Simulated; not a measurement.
All numbers below come from an electronic-structure code, DFT PBE, scalar-relativistic, plane waves, PAW. Cutoff 420 eV, Γ-centred meshes of about 0.25 Å⁻¹ or finer for metals and 0.3 Å⁻¹ for insulators (2π included), Gaussian smearing. No spin polarisation.

Temperature and zero-point effects are left out.

Two relaxed structures of Hg₂H₃F:

1.

```xyz
6
Lattice="3.2494 0.0000 0.0000 0.0000 3.2494 0.0000 0.0000 0.0000 12.9710" Properties=species:S:1:pos:R:3 pbc="T T T"
Hg    0.0000    0.0000   11.2802
Hg    1.6247    1.6247    4.3728
H     0.0000    0.0000    8.0343
H     0.0000    0.0000    7.2833
H     1.6247    1.6247    0.2591
F     1.6247    1.6247    1.1980
```

2.

```xyz
6
Lattice="4.1955 0.0000 0.0000 0.0000 4.1955 0.0000 0.0000 0.0000 7.6264" Properties=species:S:1:pos:R:3 pbc="T T T"
Hg    0.0000    0.0000    0.0775
Hg    2.0977    2.0977    1.7769
H     2.0977    2.0977    5.0361
H     2.0977    2.0977    5.7885
H     0.0000    0.0000    5.0912
F     0.0000    0.0000    4.1482
```

Problem. Which would you expect to be lower, and how large is the difference?

Solution. Cell 2 is lower, by 29 meV/atom. Cell 1 has space group P4mm (No. 99), 22.8 Å³/atom and no gap on its mesh; cell 2 has space group P4mm (No. 99), 22.4 Å³/atom and a gap of 2.55 eV. Counting H or Hg atoms around F (for each partner element, those within 1.25 times its shortest distance or 1.15 times the sum of covalent radii, where it is the nearest in units of that sum or under 1.3), cell 1 and cell 2 both have F 1. Cell 1 and cell 2 both hold H–H pairs as short as in free H₂ molecules. Both come from trial cells of a structure search.

The k mesh leaves some 4 meV/atom of noise in the energy of each metallic cell. Weakly bound directions are ill-defined at this level, which has no dispersion term (P4mm at 22.8 Å³/atom, P4mm at 22.4 Å³/atom), and this can change margins and order among such cells. Spin–orbit coupling, which can matter for Hg, is left out. Kohn–Sham gaps at this level usually fall short of measured ones. The missing spin–orbit coupling can work the other way here. With hydrogen, zero-point motion can shift such differences by 10 meV/atom or more. With atoms moved at random, cell 2 came back, yet its phonons dip to 11i cm⁻¹, so its stability is open. Other cells relaxed within their symmetry can be saddle points.

Wall-clock times, where recorded: PBE cell relaxation (2 runs, 6 atoms), 17 s to 2.9 min each on one thread; PBE phonon run, 4.9 min on 3 threads. They ran on Intel Xeon Platinum 8488C (Sapphire Rapids). Launch command of the longest: `dft run input.yaml --threads 3 --pin off --max-ram 7680MiB --backend cpu --events-out ev --progress --plain --runs-dir out`. This isn't a like-for-like benchmark. The hosts were shared with other jobs. The program was a development build.
